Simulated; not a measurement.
**KF: a single-point run**

Wanted: a converged single-point run for KF, and a check of what comes out. The structure is shown as the input types it.

Computed with an electronic-structure code (density functional or hybrid calculation with the settings of its input, plane waves (as first typed), unless a step's input says otherwise).

4 further runs of the same task are left out: 4 that didn't finish.

## Step 1: The system as given

Symmetry: Fm-3m, No. 225, cubic system. The conventional cell has a = 5.318 Å, b = 5.318 Å, c = 5.318 Å, α = 90.00°, β = 90.00°, γ = 90.00°. K (site symmetry m-3m) is surrounded by 6 F at 2.66 Å. F (site symmetry m-3m) is surrounded by 6 K at 2.66 Å.

Coordinates:

```cif
data_structure
_symmetry_space_group_name_H-M 'P 1'
_symmetry_Int_Tables_number 1
_cell_length_a 3.7603
_cell_length_b 3.7603
_cell_length_c 3.7603
_cell_angle_alpha 60.000
_cell_angle_beta 60.000
_cell_angle_gamma 60.000
_cell_volume 37.60
loop_
_atom_site_label
_atom_site_type_symbol
_atom_site_fract_x
_atom_site_fract_y
_atom_site_fract_z
_atom_site_occupancy
K1 K 0.00000 0.00000 0.00000 1
F1 F 0.50000 0.50000 0.50000 1
```

## Step 2: Input and run

Input file input.yaml:

```yaml
crystal:
  lattice:
    - [0.0, 2.6589605792, 2.6589605792]
    - [2.6589605792, 0.0, 2.6589605792]
    - [2.6589605792, 2.6589605792, 0.0]
  atoms:
    - { symbol: K, position: [0.0, 0.0, 0.0] }
    - { symbol: F, position: [0.5, 0.5, 0.5] }
kpoints:
  mp_grid: { grid: [6, 6, 6] }
hamiltonian:
  xc: r2scan
scf:
  occupations: { method: fixed }
  n_extra_bands: 4
  max_iter: 94
output:
  forces: true
  stress: true
  eigenvalues: true
basis:
  ecutwfc: 40
```

Run with:

```sh
dft run input.yaml --threads 4 --pin off --max-ram 3686MiB --backend cpu --events-out ev --progress --plain --runs-dir out
```

**Question.** How will this run end, and is anything wrong with its input?

The program finished normally, with warnings (cutoff below recommended, metallic iterate). It gives a pressure of -999 GPa, which is large.

In the input, basis.ecutwfc is 40. The basis cutoff is far too low: the plane waves can't represent the orbitals near the cores. The potentials' recommended cutoff is 500 eV.

The test: delete basis.ecutwfc (the default then holds).

Of two timed runs behind this (inputs of 2 atoms), the shorter took 0.27 s of wall time and the longer 0.67 s, on 4 threads (processor not recorded). Among them: r2SCAN single point, 0.67 s. The program was a development build.
